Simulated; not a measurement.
ThB₆ (CaB6-type structure)

Method: PBE, scalar-relativistic; no spin polarisation; PAW, 420 eV, 8×8×8 k-mesh, Gaussian smearing of 0.05 eV; PAW files: the program's generated set soft_2.

```xyz
7
Lattice="4.1092 0.0000 0.0000 0.0000 4.1092 0.0000 0.0000 0.0000 4.1092" Properties=species:S:1:pos:R:3 pbc="T T T"
Th    0.0000    0.0000    0.0000
B     0.8114    2.0546    2.0546
B     3.2978    2.0546    2.0546
B     2.0546    2.0546    0.8114
B     2.0546    2.0546    3.2978
B     2.0546    0.8114    2.0546
B     2.0546    3.2978    2.0546
```

The start was a prototype's sites filled with these elements; the Crystallography Open Database holds the compound in this structure.

Problem. Which orbitals carry the states at the Fermi level, and how many states are there?

Solution. Within 0.1 eV of it: B 2p 39 %, Th 5f 38 %, Th 6d 20 % (shares among the projected shells). The density of states at the Fermi level is about 1.7 states/eV per cell, averaged over 0.3 eV.

Density of states (tetrahedra, averaged over 0.3 eV; states/eV per cell of 7 atoms; energy in eV from the Fermi level; projections on Löwdin-orthogonalised atomic orbitals, summed over sites):

```tsv
E	total	Th 5f	B 2p	Th 6d	B 2s	Th 7s
-5.80	2.1	0.0	1.6	0.2	0.2	0.0
-5.50	1.6	0.0	1.2	0.1	0.1	0.0
-5.20	3.7	0.0	3.0	0.3	0.2	0.0
-4.90	3.6	0.1	2.8	0.4	0.2	0.0
-4.60	3.6	0.1	2.9	0.4	0.2	0.0
-4.30	2.5	0.1	2.1	0.3	0.1	0.0
-4.00	3.3	0.1	2.7	0.2	0.1	0.0
-3.70	3.6	0.1	3.2	0.2	0.1	0.0
-3.40	3.0	0.1	2.7	0.1	0.1	0.0
-3.10	1.9	0.1	1.6	0.1	0.0	0.0
-2.80	0.9	0.1	0.7	0.1	0.0	0.0
-2.50	0.9	0.1	0.7	0.1	0.0	0.0
-2.20	0.7	0.1	0.5	0.2	0.0	0.0
-1.90	0.5	0.1	0.2	0.2	0.0	0.0
-1.60	0.6	0.1	0.3	0.2	0.0	0.0
-1.30	0.8	0.2	0.3	0.2	0.0	0.0
-1.00	0.9	0.2	0.4	0.2	0.0	0.0
-0.70	0.8	0.2	0.3	0.2	0.0	0.0
-0.40	1.0	0.3	0.4	0.3	0.0	0.0
-0.10	1.5	0.5	0.6	0.3	0.0	0.0
0.20	2.2	0.9	0.8	0.3	0.0	0.0
0.50	2.5	1.3	0.8	0.3	0.1	0.0
0.80	2.2	1.3	0.5	0.2	0.0	0.0
1.10	2.3	1.4	0.5	0.3	0.1	0.0
1.40	3.6	2.5	0.6	0.4	0.1	0.0
1.70	9.4	8.0	0.6	0.6	0.1	0.0
2.00	14.1	12.2	0.6	1.0	0.1	0.0
2.30	6.1	4.7	0.4	0.8	0.2	0.0
2.60	6.8	4.2	0.7	1.5	0.3	0.1
2.90	5.2	2.1	0.7	1.8	0.4	0.1
3.20	5.5	1.3	1.0	2.5	0.4	0.1
3.50	4.5	0.7	0.9	2.3	0.3	0.1
3.80	3.9	0.5	1.0	1.8	0.3	0.1
4.10	4.5	0.6	1.3	1.8	0.5	0.2
4.40	2.8	0.3	0.8	1.0	0.3	0.2
4.70	2.0	0.2	0.7	0.5	0.2	0.3
5.00	3.3	0.2	1.2	1.0	0.3	0.4
```

No spin–orbit coupling, a notable omission for heavy elements.

Run time: the PBE single point behind this (7 atoms in its input) took 16 s of wall time on 4 threads of Arm Neoverse V1, with a peak memory of 0.42 GiB. The command was `dft run input.yaml --threads 4 --pin off --max-ram 8192MiB --backend cpu --events-out ev --progress --plain --runs-dir out`. The host was shared, and the program was a development build.
